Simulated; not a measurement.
# GdZn (CsCl type): zero-pressure volume and bulk modulus with r²SCAN + rVV10

The task here is to estimate one member of a computed series from the others.

Program: an electronic-structure code. Level of theory: DFT r²SCAN + rVV10 with U = 4 eV on Gd 4f, scalar-relativistic, plane waves, PAW. These are calculated values, not measurements.

1 further run of the same task is left out (set aside as unsound or not needed).

## The starting structure

It takes space group Pm-3m (No. 221, cubic). The conventional cell has a = 3.618 Å, b = 3.618 Å, c = 3.618 Å, α = 90.00°, β = 90.00°, γ = 90.00°. Gd (site symmetry m-3m) has 8 Zn at 3.13 Å as nearest neighbours. Zn (site symmetry m-3m) has 8 Gd at 3.13 Å as nearest neighbours.

Structure file:

```
CELL_PARAMETERS angstrom
3.61800 0.00000 0.00000
0.00000 3.61800 0.00000
0.00000 0.00000 3.61800
ATOMIC_POSITIONS crystal
Gd 0.00000 0.00000 0.00000
Zn 0.50000 0.50000 0.50000
```

At PBE+U (U_eff = 6 eV on Gd 4f), an earlier run found -0.40 GPa for this cell of 23.680 Å³/atom (8×8×8 mesh), a metal on this mesh, moments in the atoms' spheres Gd 7.28 μB.

The first run:

File input.yaml:

```yaml
crystal:
  lattice:
    - [3.6180013998, 0.0, 0.0]
    - [0.0, 3.6180013998, 0.0]
    - [0.0, 0.0, 3.6180013998]
  atoms:
    - { symbol: Gd, position: [0.0, 0.0, 0.0], spin: 8.01 }
    - { symbol: Zn, position: [0.5, 0.5, 0.5] }
basis:
  ecutwfc: 500
  ecutrho_ratio: 4
kpoints:
  mp_grid: { grid: [8, 8, 8] }
hamiltonian:
  xc: r2scan
  dispersion: rvv10
  hubbard: { sites: [{ species: Gd, l: f, u_eff: 4.0 }] }
scf:
  occupations: { method: gaussian, width: 0.05 }
  lower_state_search: "off"
output:
  forces: true
  stress: true
  eigenvalues: true
  populations: true
  hubbard: { sites: [{ species: Gd, l: f }] }
magnetization:
  spin_polarized: true
checkpoint:
  read: start.run
  write: ck
  compress: false
  write_wavefunctions: false
  write_every: 100000
```

start.run holds the state of a PBE+U run on this cell.

Started as:

```console
$ dft run input.yaml --threads 4 --pin off --max-ram 6144MiB --backend cpu --events-out ev --progress --plain --runs-dir out
```

Steps of the session up to this table: At the given cell; Stepping to 23.291 Å³/atom; Stepping to 22.720 Å³/atom; Volume × 0.98 of the new zero; Volume × 1.02 of the new zero; Volume × 0.96 of the new zero; Volume × 1.04 of the new zero.

One table of the session follows, with a row left open; its other results are not shown here.

It belongs to the step «Energy and pressure against volume». 

```
volume (Å³/atom)  energy (meV/atom)  pressure (GPa)
          21.812               7.99            2.89
          22.266               1.94            1.37
          22.720               0.00            0.00
          23.175                  ?               ?
          23.629               6.93           -2.35
```

Estimate the missing values for volume (Å³/atom) = 23.175.

Worked estimate for «energy (meV/atom)». A straight line through the neighbours (22.720, 0.00) and (23.629, 6.93) gives 0.00 + (6.93 − 0.00) × (23.175 − 22.720) / (23.629 − 22.720) = 3.47; a parabola fitted to 3 rows on both sides gives 1.67.

The run gave: energy (meV/atom): 1.79; pressure (GPa): -1.24. In «energy (meV/atom)» the line misses by +1.68 and the parabola by -0.12.

Limits of these values: Warnings in the runs' records: filled band counts differ across k points, stability check not made.

Run times: 8 of the runs behind this (inputs of 2 atoms) took 1.6 to 6.8 s of wall time each (median 6.1 s), on 4 threads of Intel Xeon Platinum 8488C (Sapphire Rapids). Among them: PBE+U single point, 1.6 s. The hosts were shared, and the program was a development build.
